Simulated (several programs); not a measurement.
# What each method gives for AlBP2 (ordering on zincblende)

AlBP2 as one 4-atom ordering (R3m) on the zincblende lattice, relaxed with r2SCAN in the unnamed code, was computed with several methods. The symmetry is R3m (No. 160, trigonal); conventional cell a = 3.529 Å, c = 17.851 Å, 16.05 Å³ an atom. Around B lie 4 P at 1.97–2.13 Å; around Al lie 4 P at 2.26–2.37 Å; around P lie 3 B at 2.13 Å and 1 Al at 2.37 Å; around P lie 1 B at 1.97 Å and 3 Al at 2.26 Å. All values are calculated for a non-magnetic cell, which may be hypothetical.

```
B Al P
1.0
     1.76468    1.01884    5.95041
    -1.76468    1.01884    5.95041
     0.00000   -2.03768    5.95041
B Al P
1 1 2
Direct
  0.99794 0.99794 0.99794
  0.49873 0.49873 0.49873
  0.36594 0.36594 0.36594
  0.88739 0.88739 0.88739
```

Gaps and times are for a single point on this cell; volume and bulk modulus come from each method's own relaxation or energy curve at fixed shape, which is too stiff where a cell has free coordinates or axes. Times are rough, from shared hosts (Arm Neoverse V2; Intel Xeon 6975P-C), and each method has its own mesh and cell size. A dagger marks a closed or tiny gap in a crystal that DFT finds insulating: a failure of the method or a wrong SCF state. A double dagger marks a value from a curve with shape and coordinates held. PM6 (MOPAC), PM7 (MOPAC), GFN1-xTB (tblite), GFN2-xTB (tblite) treat a cluster of cells at its zone centre, which samples few k points: where these miss a band edge, the gap comes out too large for that reason alone. Gaps from k meshes are read at a limited set of points (mesh, symmetry points, PBE's band edges), so each method's own least gap may be somewhat smaller. xTB and the PM methods were fitted mostly to molecules, and can miss a solid's gap by electronvolts. Minimal bases can be far off for gaps. Times of the plane-wave ladder aren't listed, since it ran on unlike processors and cards. GLLB-SC's gap includes the derivative discontinuity. G0W0 is at finite bands, cutoff and mesh. d marks a direct gap, i an indirect one (no mark: not told apart), a dash a value that wasn't computed or didn't pass its checks.

```csv
method,kind,gap (eV),own volume (Å³/atom),bulk modulus (GPa),atoms computed,processor time
light PBE (260 eV and a coarse mesh),light plane-wave,0.62 i,–,–,4,1.1 s
PBE,semilocal,0.61 i,16.19,110‡,4,–
GFN1-xTB (tblite),tight binding,0.00†,17.00‡,100‡,cluster,–
GFN2-xTB (tblite),tight binding,1.88,16.64‡,106‡,cluster,–
PBE/single zeta (GPAW),small basis,1.82 i,–,–,4,–
r2SCAN,semilocal,0.86 i,16.05,117‡,4,–
PBE/SZV (CP2K),small basis,2.85 i,17.14‡,106‡,4,–
PM7 (MOPAC),semi-empirical,5.10,–,–,cluster,–
PBE/DZVP (CP2K),small basis,0.60 i,16.23‡,109‡,4,–
PM6 (MOPAC),semi-empirical,5.56,–,–,cluster,–
GLLB-SC (GPAW),model potential,1.22,–,–,4,–
G0W0@r2SCAN (140 eV screening cutoff),many-body,1.36,–,–,4,–
G0W0@PBE (210 eV screening cutoff),many-body,1.32,–,–,4,–
```

Against r2SCAN (0.86 eV) and with closed or daggered gaps left aside, the nearest gap at the points sampled is that of light PBE (260 eV and a coarse mesh) (-0.24 eV) and the farthest that of PM6 (MOPAC) (+4.70 eV). r2SCAN is only a yardstick of convenience: semilocal gaps usually lie below measured ones, which GLLB-SC and hybrids aim to mend.

Volumes against r2SCAN's: PBE +0.9 %.
